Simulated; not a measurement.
**What hybrid functionals make of ThSb**

Space group Fm-3m (No. 225). a = 6.318 Å, b = 6.318 Å, c = 6.318 Å, α = 90.00°, β = 90.00°, γ = 90.00°
```
atom  site  symmetry       x       y       z
  Th    4b      m-3m  0.5000  0.0000  0.0000
  Sb    4a      m-3m  0.0000  0.0000  0.0000
```

All runs: unnamed code, plane waves and PAW, scalar-relativistic (no spin–orbit coupling), 6×6×6 k-mesh, Gaussian smearing of 0.05 eV, no spin polarisation. Semilocal reference PBE: gap zero (metallic on this mesh), pressure 2.1 GPa. The hybrids carry no U.

Question: What gap and pressure does PBE0-type hybrid with an exact-exchange fraction of 0.2 give at this geometry?

Answer: Gap zero (metallic on this mesh), pressure 1.1 GPa.

Question: And the other functionals?

Answer: 
| functional | gap | pressure (GPa) | cutoff (eV) | core-seconds |
| --- | --- | --- | --- | --- |
| PBE0-type hybrid with an exact-exchange fraction of 0.5 | zero (metallic on this mesh) | 0.1 | 420 | 160 |
| HSE06 | zero (metallic on this mesh) | 0.9 | 420 | 100 |
| revPBE0 | zero (metallic on this mesh) | 1.7 | 420 | 120 |
| HSE06-type hybrid with an exact-exchange fraction of 0.45 and a screening parameter of 0.5 Å⁻¹ | zero (metallic on this mesh) | 1.2 | 420 | 120 |
| HSE06-type hybrid with an exact-exchange fraction of 0.15 and a screening parameter of 0.5 Å⁻¹ | zero (metallic on this mesh) | 1.7 | 420 | 130 |
| r2SCAN50 | zero (metallic on this mesh) | 0.6 | 500 | 220 |
| PBE0-type hybrid with an exact-exchange fraction of 0.2 | zero (metallic on this mesh) | 1.1 | 420 | 120 |

On shared hosts the hybrid runs at the reference's cutoff took roughly 28 to 43 times the core time of the semilocal one on the same mesh, with some more bands.

Caveats: core times come from shared hosts and scatter; exact exchange suits metals badly: it thins the states at the Fermi level; filled bands differ between k-points; gaps are read on a coarse mesh; stress loosely converged; the cell was built from a structure type's sites at the measured volume; the mesh of this hybrid run is coarse for a metal.

Hardware for the timed runs behind this: 4 threads of Intel Xeon Platinum 8259CL (Skylake/Cascade Lake). The machines were shared, and the program was a development build.
